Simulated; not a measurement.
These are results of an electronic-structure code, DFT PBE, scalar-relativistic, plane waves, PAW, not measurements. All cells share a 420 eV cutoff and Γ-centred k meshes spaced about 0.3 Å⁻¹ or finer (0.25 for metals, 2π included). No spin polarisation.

All energies are static (0 K, no zero-point motion).

Two relaxed structures of GeSe5:

A.

```cif
data_structure
_symmetry_space_group_name_H-M 'R-3m:H'
_symmetry_Int_Tables_number 166
_cell_length_a 7.1355
_cell_length_b 7.1355
_cell_length_c 10.3350
_cell_angle_alpha 90.000
_cell_angle_beta 90.000
_cell_angle_gamma 120.000
_cell_volume 455.71
loop_
_atom_site_label
_atom_site_type_symbol
_atom_site_symmetry_multiplicity
_atom_site_Wyckoff_symbol
_atom_site_fract_x
_atom_site_fract_y
_atom_site_fract_z
_atom_site_occupancy
Ge1 Ge 3 b 0.33333 0.66667 0.16667 1
Se1 Se 9 e 0.50000 0.50000 0.00000 1
Se2 Se 6 c 0.33333 0.66667 0.84465 1
```

B.

```cif
data_structure
_symmetry_space_group_name_H-M 'P-3m1'
_symmetry_Int_Tables_number 164
_cell_length_a 3.6858
_cell_length_b 3.6858
_cell_length_c 13.3271
_cell_angle_alpha 90.000
_cell_angle_beta 90.000
_cell_angle_gamma 120.000
_cell_volume 156.80
loop_
_atom_site_label
_atom_site_type_symbol
_atom_site_symmetry_multiplicity
_atom_site_Wyckoff_symbol
_atom_site_fract_x
_atom_site_fract_y
_atom_site_fract_z
_atom_site_occupancy
Ge1 Ge 1 a 0.00000 0.00000 0.00000 1
Se1 Se 2 d 0.66667 0.33333 0.88735 1
Se2 Se 2 d 0.33333 0.66667 0.61978 1
Se3 Se 1 b 0.00000 0.00000 0.50000 1
```

Question: Which form is favoured at zero pressure, and by what margin per atom?

Answer: B is lower, by 103 meV/atom. A has space group R-3m (No. 166), 25.3 Å³/atom and no gap on its mesh; B has space group P-3m1 (No. 164), 26.1 Å³/atom and no gap. Counting Se atoms around Ge (those within 1.25 times the shortest such distance or 1.15 times the sum of covalent radii, 1.27 where that leaves under three; a plus sign parts nearer from farther groups), A has Ge 6+2 and B has Ge 6. A holds Se–Se nets (shortest 2.61 Å); in B the shortest Se–Se distance is 2.66 Å, near bonding range too. In A, Ge is surrounded by 6 Se at 2.69 Å and 2 Se at 3.33 Å; Se on a site of symmetry 2/m is surrounded by 2 Se at 2.61 Å and 2 Ge at 2.69 Å; around Se on a site of symmetry 3m lie 3 Se at 2.61 Å. In B, Ge is surrounded by 6 Se at 2.60 Å; Se on a site of symmetry 3m is surrounded by 3 Ge at 2.60 Å; Se on a second site of symmetry 3m is surrounded by 3 Se at 2.66 Å; 1 more site not described. Both come from trial cells of a structure search, whose lowest cell (P2, 29.8 Å³/atom) lies 52 meV/atom below the lower of the two.

No dispersion correction is applied, so the spacing and binding between layers, chains or molecules are poorly described (P-3m1), and this can change margins and order among such cells. The zero gap of P-3m1 may come from the functional, which often closes small gaps, or the cell may be a true semimetal. Cells relaxed within their symmetry can be saddle points. Some structure types and database cells were kept out of the candidates from the start, so a known form may be missing.

Time and hardware: 3 of the runs behind this (PBE cell relaxation; inputs of 6 atoms) needed 75 s to 1.7 min of wall time each, on 1 to 4 threads of Intel Xeon Platinum 8259CL (Skylake/Cascade Lake). Launch command of the longest: `dft run input.yaml --threads 4 --pin off --max-ram 10240MiB --backend cpu --events-out ev --progress --plain --runs-dir out`. The hosts were shared, and the program was a development build.
